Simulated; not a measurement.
**What a trial cell of BeCd3 relaxes into**

The calculation used DFT PBE, scalar-relativistic, plane waves, PAW. Cutoff 420 eV, Γ-centred k mesh, Gaussian smearing, no spin polarisation in the final step.

The start puts BeCd3 on the Na3As structure type (P6_3/mmc, No. 194), with Be in place of As, Cd in place of Na, at a guessed volume.

```
Be Cd
1.0
     4.94725    0.00000    0.00000
    -2.47362    4.28444    0.00000
     0.00000    0.00000    8.64297
Be Cd
2 6
Direct
  0.33333 0.66667 0.25000
  0.66667 0.33333 0.75000
  0.00000 0.00000 0.25000
  0.00000 0.00000 0.75000
  0.33333 0.66667 0.58330
  0.66667 0.33333 0.08330
  0.33333 0.66667 0.91670
  0.66667 0.33333 0.41670
```

Steps on the 6×6×2 mesh (8 atoms). 6 of 6 steps are shown, and the free energy counts from the last. Trial steps that were taken back and renewals of the plane-wave basis can be among the rows.

```tsv
step	ΔF (meV/atom)	V (Å³/atom)	P (GPa)	largest force component (eV/Å)
1	106.8	22.90	-5.81	0.474
2	14.3	20.42	-3.11	0.241
3	14.0	18.16	4.04	0.336
4	-0.8	19.37	-0.52	0.025
5	-1.1	19.19	0.03	0.014
6	0.0	19.19	0.01	0.014
```

A final relaxation ran on a 12×12×6 mesh. The relaxed crystal, P6_3/mmc (No. 194):

```
Be Cd
1.0
     4.65885    0.00000    0.00000
    -2.32943    4.03468    0.00000
     0.00000    0.00000    8.12630
Be Cd
2 6
Direct
  0.33333 0.66667 0.25000
  0.66667 0.33333 0.75000
  0.00000 0.00000 0.25000
  0.00000 0.00000 0.75000
  0.33333 0.66667 0.57109
  0.66667 0.33333 0.07109
  0.33333 0.66667 0.92891
  0.66667 0.33333 0.42891
```

```yaml
Volume_per_atom: 19.09 Å³
Density: 7.53 g/cm³
Energy_over_the_elements: 0.26 eV/atom
Gap_on_the_12×12×6_mesh: 0 eV (a metal)
```

Energies over the elements count from the elements' standard structures at the same level, with no empirical corrections.

The final run used a 12×12×6 mesh on its 8-atom cell and 0.10 eV smearing. The k mesh leaves about 4 meV/atom of noise in metals.

Symmetry constrained the relaxation, so the result can be a saddle point.

Cost: 3 runs of about 2.2 core-minutes in all, on Intel Xeon 6975P-C (Granite Rapids) (shared hosts).